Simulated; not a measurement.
Below is a relaxed structure of V₂MoS₆. The cell was found from a structure generator's guess, not taken from experiment.

Level of theory: DFT PBE, scalar-relativistic, plane waves, PAW. Cutoff 420 eV, Γ-centred mesh, Gaussian smearing, collinear spin.

```
CELL_PARAMETERS angstrom
3.18265 0.00000 0.00000
-1.59132 2.75625 0.00000
0.00000 0.00000 25.93539
ATOMIC_POSITIONS crystal
V 0.33333 0.66667 0.73292
V 0.33333 0.66667 0.26708
Mo 0.66667 0.33333 0.00000
S 0.33333 0.66667 0.06026
S 0.66667 0.33333 0.79024
S 0.66667 0.33333 0.32447
S 0.33333 0.66667 0.93974
S 0.66667 0.33333 0.67553
S 0.66667 0.33333 0.20976
```

The zero of energy is the elements' standard structures at the same level; no fitted shifts are applied.

Problem. Find its symmetry and describe it.

Solution. P-6m2 (No. 187). Conventional cell: a = 3.183 Å, c = 25.935 Å. Around V lie 6 S at 2.36 Å; Mo is surrounded by 6 S at 2.41 Å; S on its first site has 3 Mo at 2.41 Å; S on its second site has 3 V at 2.36 Å; 1 more site not described.

Problem. How far does it lie from the elements in energy?

Solution. −0.89 eV/atom. It lies below the elements, which doesn't yet make it stable against other compounds or structures.

Problem. Is it a metal?

Solution. Yes, bands cross the Fermi level on the 12×12×2 mesh.

Problem. Which magnetic moments does it keep?

Solution. 0.21 μB per atom net, the space between the atoms included; by site: V -0.8 (×2) μB.

The last run used collinear spin, a 12×12×2 mesh (in the run's order of axes) for its 9-atom cell and Gaussian smearing of 0.10 eV. Weakly bound directions are ill-defined at this level, which has no dispersion term. No Hubbard U is applied to the 3d shell of V. The reference form of S is held partly by dispersion forces, which this level lacks. Another magnetic order may lie lower. A structure relaxed within its symmetry needn't be a true minimum.

Wall times with 9 atoms in the input, where recorded: PBE single point, 52 s; PBE cell relaxation (2 runs), 6.7 to 12 min each. They ran on one thread of Intel Xeon at 2.5 GHz (Skylake/Cascade Lake). Launch command: `dft run input.yaml --threads 1 --pin off --max-ram 2560MiB --backend cpu --events-out ev --progress --plain --runs-dir out`. This isn't a like-for-like benchmark. The hosts were shared, so the times are rough. The program was a development build.
